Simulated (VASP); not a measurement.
# SnS (F-43m) in VASP: electric field gradients with PBE

Aim: the electric field gradients of SnS with PBE.

All numbers are computed with VASP 6.6.1; they aren't measurements. Logs are shortened: lines on timing, memory, paths and dates and some standing lists are left out, and cuts for length are marked.

### 1 The structure

It takes space group F-43m (No. 216, cubic). Conventional cell: a = 6.523 Å, b = 6.523 Å, c = 6.523 Å, α = 90.00°, β = 90.00°, γ = 90.00°. Sn (site symmetry -43m) is surrounded by 4 S at 2.82 Å. Around S (site symmetry -43m) lie 4 Sn at 2.82 Å.

Measurements of this composition are mostly on another form, of space group No. 62.

### 2 Electric field gradients, PBE

INCAR reads:

```
SYSTEM = SnS
PREC = Accurate ; ENCUT = 520
EDIFF = 1E-8 ; ISMEAR = -1
SIGMA = 0.08 ; LREAL = .FALSE.
LASPH = .TRUE. ; NELM = 100
ALGO = Fast ; ISIF = 2
LWAVE = .FALSE. ; LCHARG = .FALSE.
GGA = PE ; LEFG = .TRUE.
NBANDS = 17
```

KPOINTS reads:

```
regular mesh
0
G
  10 10 10
  0 0 0
```

POSCAR reads:

```
SnS
1.0
    0.0000000000      3.2613440114      3.2613440114
    3.2613440114      0.0000000000      3.2613440114
    3.2613440114      3.2613440114      0.0000000000
Sn S
1 1
Direct
    0.0000000000      0.0000000000      0.0000000000
    0.2500000000      0.2500000000      0.2500000000
```

Potentials or basis: VASP PAW PBE potentials, release 64 (Sn_d, S).

The run is started by

```console
> cat potpaw_PBE.64/Sn_d/POTCAR potpaw_PBE.64/S/POTCAR > POTCAR
> mpirun -np 1 vasp_std > vasp.out
```

OUTCAR:

```text
SYSTEM = SnS
   PREC = Accurate
   ENCUT = 520
   EDIFF = 1E-8
   ISMEAR = -1
   LREAL = .FALSE.
   LASPH = .TRUE.
   NELM = 100
   ISIF = 2
   GGA = PE

 ion  position               nearest neighbor table
   1  0.000  0.000  0.000-   2 2.82   2 2.82   2 2.82   2 2.82
   2  0.250  0.250  0.250-   1 2.82   1 2.82   1 2.82   1 2.82

  LATTYP: Found a face centered cubic cell.
 ALAT       =     6.5226880228

  Lattice vectors:

 A1 = (   0.0000000000,   3.2613440114,   3.2613440114)
 A2 = (   3.2613440114,   0.0000000000,   3.2613440114)
 A3 = (   3.2613440114,   3.2613440114,   0.0000000000)

Analysis of symmetry for initial positions (statically):
=====================================================================
 Subroutine PRICEL returns:
 Original cell was already a primitive cell.

 Routine SETGRP: Setting up the symmetry group for a
 face centered cubic supercell.

 Subroutine GETGRP returns: Found 24 space group operations
 (whereof 24 operations were pure point group operations)
 out of a pool of 48 trial point group operations.

The static configuration has the point symmetry T_d .

Analysis of symmetry for dynamics (positions and initial velocities):
=====================================================================
 Subroutine PRICEL returns:
 Original cell was already a primitive cell.

 Routine SETGRP: Setting up the symmetry group for a
 face centered cubic supercell.

 Subroutine GETGRP returns: Found 24 space group operations
 (whereof 24 operations were pure point group operations)
 out of a pool of 48 trial point group operations.

The dynamic configuration has the point symmetry T_d .

 Subroutine INISYM returns: Found 24 space group operations
 (whereof 24 operations are pure point group operations),
 and found     1 'primitive' translations

----------------------------------------------------------------------------------------

                                     Primitive cell

  volume of cell :      69.3777

  direct lattice vectors                    reciprocal lattice vectors
     0.000000000  3.261344011  3.261344011    -0.153311027  0.153311027  0.153311027
     3.261344011  0.000000000  3.261344011     0.153311027 -0.153311027  0.153311027
     3.261344011  3.261344011  0.000000000     0.153311027  0.153311027 -0.153311027

  length of vectors
     4.612236932  4.612236932  4.612236932     0.265542488  0.265542488  0.265542488

  position of ions in fractional coordinates (direct lattice)
     0.000000000  0.000000000  0.000000000
     0.250000000  0.250000000  0.250000000

  ion indices of the primitive-cell ions
   primitive index   ion index
                 1           1
                 2           2

----------------------------------------------------------------------------------------

 KPOINTS: regular mesh

Automatic generation of k-mesh.
 Grid dimensions read from file:
 generate k-points for:   10   10   10

 Generating k-lattice:

  Cartesian coordinates                     Fractional coordinates (reciprocal lattice)
    -0.015331103  0.015331103  0.015331103     0.100000000  0.000000000  0.000000000
     0.015331103 -0.015331103  0.015331103     0.000000000  0.100000000  0.000000000
     0.015331103  0.015331103 -0.015331103     0.000000000  0.000000000  0.100000000

  Length of vectors
     0.026554249  0.026554249  0.026554249

  Shift w.r.t. Gamma in fractional coordinates (k-lattice)
     0.000000000  0.000000000  0.000000000

 Subroutine IBZKPT returns following result:
 ===========================================

 Found     47 irreducible k-points:

 Following reciprocal coordinates:
            Coordinates               Weight
  0.000000  0.000000  0.000000      1.000000
  0.100000  0.000000  0.000000      8.000000
  0.200000  0.000000  0.000000      8.000000
  0.300000  0.000000  0.000000      8.000000
  0.400000  0.000000  0.000000      8.000000
  0.500000  0.000000  0.000000      4.000000
[... 16 lines left out ...]
  0.300000  0.300000  0.000000      6.000000
  0.400000  0.300000  0.000000     24.000000
 [... further k-points ...]
   k-points           NKPTS =     47   k-points in BZ     NKDIM =     47   number of bands    NBANDS=     17
   number of dos      NEDOS =    301   number of ions     NIONS =      2
   total plane-waves  NPLWV =  46656
   dimension x,y,z NGX =    36 NGY =   36 NGZ =   36
   dimension x,y,z NGXF=    72 NGYF=   72 NGZF=   72
   ions per type =               1   1
   NGX,Y,Z   is equivalent  to a cutoff of  12.98, 12.98, 12.98 a.u.
   NGXF,Y,Z  is equivalent  to a cutoff of  25.95, 25.95, 25.95 a.u.
 SYSTEM =  SnS
   PREC   = accura    normal or accurate (medium, high low for compatibility)
   ISTART =      0    job   : 0-new  1-cont  2-samecut
   ICHARG =      2    charge: 1-file 2-atom 10-const
   ISPIN  =      1    spin polarized calculation?
   LNONCOLLINEAR =      F non collinear calculations
   LSORBIT =      F    spin-orbit coupling
   LASPH  =      T    aspherical Exc in radial PAW
   ENCUT  =  520.0 eV  38.22 Ry    6.18 a.u.   8.58  8.58  8.58*2*pi/ulx,y,z
   NELM   =    100;   NELMIN=  2; NELMDL= -5     # of ELM steps
   EDIFF  = 0.1E-07   stopping-criterion for ELM
   LREAL  =      F    real-space projection
   EDIFFG = 0.1E-06   stopping-criterion for IOM
   NSW    =      0    number of steps for IOM
   IBRION =     -1    ionic relax: 0-MD 1-quasi-New 2-CG
   NFREE  =      0    steps in history (QN), initial steepest desc. (CG)
   ISIF   =      2    stress and relaxation
   ISYM   =      2    0-nonsym 1-usesym 2-fastsym
   POTIM  = 0.5000    time-step for ionic-motion
   TEBEG  =    0.0;   TEEND  =   0.0 temperature during run
   PSTRESS=    0.0 pullay stress
   NELECT =      20.0000    total number of electrons
   NUPDOWN=      -1.0000    fix difference up-down
   EMIN   =  10.00;   EMAX   =-10.00  energy-range for DOS
   EFERMI =   0.00;   METHOD = LEGACY
   ISMEAR =    -1;   SIGMA  =   0.08  broadening in eV -4-tet -1-fermi 0-gaus
   EFERMI_NEDOS =   21; number of points for ismear=-14 and -15
   IALGO  =     68    algorithm
   IMIX   =      4    mixing-type and parameters
     AMIX     =   0.40;   BMIX     =  1.00
     AMIX_MAG =   1.60;   BMIX_MAG =  1.00
  volume/ion in A,a.u.               =      34.69       234.09
  Fermi-wavevector in a.u.,A,eV,Ry     =   1.081463  2.043668 15.912852  1.169562
  Thomas-Fermi vector in A             =   2.217480
   LORBIT       =      0    0 simple, 1 ext, 2 COOP (PROOUT), +10 PAW based schemes
   GGA     = PE    functional components
   LHFCALC =     F    Hartree Fock is set to
   AEXX    =    0.0000 exact exchange contribution
   IVDW    =     0    specifies the selected vdW correction
   LEPSILON=     F    determine dielectric tensor
   LRPA    =     F    only Hartree local field effects (RPA)
 non-spin polarized calculation
 RMM-DIIS sequential band-by-band and
  energy-cutoff  :      520.00
  volume of cell :       69.38
 maximum number of plane-waves:      1893
 NGX is ok and might be reduce to    36
   NGX = 17   NGY = 17   NGZ = 17

 number of electron      19.9999995 magnetization

 Free energy of the ion-electron system (eV)
  ---------------------------------------------------
  ext. energy  EPLUGINS =         0.00000000
  ---------------------------------------------------
  free energy    TOTEN  =        -8.30973363 eV

  energy without entropy =       -8.30617796  energy(sigma->0) =       -8.30795579

 E-fermi :   3.5488     XC(G=0):  -7.9478

 val. band max:        3.3784108718   @ k =  -0.3000   0.5000   0.2000
 cond. band min:       3.6022832720   @ k =   0.5000   0.5000   0.0000
 fundamental gap:      0.2238724002
 Fermi energy:         3.5487729978

 k-point     1 :       0.0000    0.0000    0.0000
  band No.  band energies     occupation
      1     -18.2409      2.00000
      2     -18.2409      2.00000
      3     -18.2409      2.00000
      4     -18.2283      2.00000
      5     -18.2283      2.00000
      6      -9.5723      2.00000
[... 9 lines left out ...]
     16      11.1986      0.00000
     17      12.5726      0.00000
[... 441 lines left out ...]
 k-point    24 :       0.4000    0.3000    0.0000
  band No.  band energies     occupation
      1     -18.2483      2.00000
      2     -18.2342      2.00000
      3     -18.2340      2.00000
      4     -18.2301      2.00000
      5     -18.2258      2.00000
      6      -9.0011      2.00000
[... 9 lines left out ...]
     16      12.4093      0.00000
     17      13.8741      0.00000

 [... further k-points ...]

------------------------ aborting loop because EDIFF is reached ----------------------------------------

  FORCE on cell =-STRESS in cart. coord.  units (eV):
  Direction    XX          YY          ZZ          XY          YZ          ZX
  --------------------------------------------------------------------------------------
  -------------------------------------------------------------------------------------
  Total       -0.0050349     -0.0050349     -0.0050349      0.0000000      0.0000000      0.0000000
  in kB       -0.1162747     -0.1162747     -0.1162747      0.0000000      0.0000000      0.0000000
  external PRESSURE =      -0.1162747 kB  Pullay stress =       0.0000000 kB

 VOLUME and BASIS-vectors are now :
 -----------------------------------------------------------------------------
  energy-cutoff  :      520.00
  volume of cell :       69.38
      direct lattice vectors                 reciprocal lattice vectors
     0.000000000  3.261344011  3.261344011    -0.153311027  0.153311027  0.153311027
     3.261344011  0.000000000  3.261344011     0.153311027 -0.153311027  0.153311027
     3.261344011  3.261344011  0.000000000     0.153311027  0.153311027 -0.153311027

 POSITION                                       TOTAL-FORCE (eV/Angst)
 -----------------------------------------------------------------------------------
      0.00000      0.00000      0.00000         0.000000      0.000000      0.000000
      1.63067      1.63067      1.63067        -0.000000     -0.000000     -0.000000
 -----------------------------------------------------------------------------------
    total drift:                               -0.000000     -0.000000     -0.000000

  FREE ENERGIE OF THE ION-ELECTRON SYSTEM (eV)
  ---------------------------------------------------
  free  energy   TOTEN  =        -8.3097336290 eV

  energy  without entropy=       -8.3061779561  energy(sigma->0) =       -8.30795579

 Electric field gradients (V/A^2)
---------------------------------------------------------------------
 ion       V_xx      V_yy      V_zz      V_xy      V_xz      V_yz
---------------------------------------------------------------------
   1       0.000    -0.000     0.000     0.001     0.001     0.001
   2       0.000     0.000     0.000    -0.000    -0.000    -0.000
---------------------------------------------------------------------

 Electric field gradients after diagonalization (V/A^2)
 (convention: |V_zz| > |V_xx| > |V_yy|)
----------------------------------------------------------------------
 ion       V_xx      V_yy      V_zz     asymmetry (V_yy - V_xx)/ V_zz
----------------------------------------------------------------------
   1      -0.001    -0.001     0.002       0.000
   2       0.000     0.000    -0.000       0.000
----------------------------------------------------------------------

           NMR quadrupolar parameters

 Cq : quadrupolar parameter    Cq=e*Q*V_zz/h
 eta: asymmetry parameters     (V_yy - V_xx)/ V_zz
 Q  : nuclear electric quadrupole moment in mb (millibarn)
----------------------------------------------------------------------
 ion       Cq(MHz)       eta       Q (mb)
----------------------------------------------------------------------
   1       0.000       0.000       1.000
   2      -0.000       0.000       1.000
----------------------------------------------------------------------
```

It took 92 s on 1 thread of Intel Xeon Platinum 8488C (Sapphire Rapids), shared host; peak memory 0.22 GiB.

Results:

```
Free energy            : -8.3097 eV
Pressure               : 0.0 GPa
Band gap on the k mesh : 0.22 eV, indirect (least direct gap 0.74 eV)
```

Levels at points of the mesh, in eV from the valence-band top:
| k point | band 7 | band 8 | band 9 | band 10 | band 11 | band 12 | band 13 | band 14 |
| --- | --- | --- | --- | --- | --- | --- | --- | --- |
| (0.00, 0.00, 0.00) | -4.94 | -2.34 | -2.34 | -2.34 | 1.86 | 1.86 | 1.86 | 5.50 |
| (0.50, 0.00, 0.00) | -7.01 | -2.82 | -2.82 | -1.99 | 2.55 | 2.55 | 3.24 | 6.94 |
| (0.50, 0.50, 0.00) | -7.28 | -3.49 | -3.49 | -0.51 | 0.22 | 4.53 | 4.53 | 5.60 |

Electric field gradients, principal values (V/Å²):
```csv
atom,Vxx,Vyy,Vzz
1 Sn,-0.001,-0.001,0.002
2 S,0.000,0.000,0.000
```

Caveat: spin-orbit coupling is left out, which moves the levels of the heavy elements. A k mesh can miss the band edges.
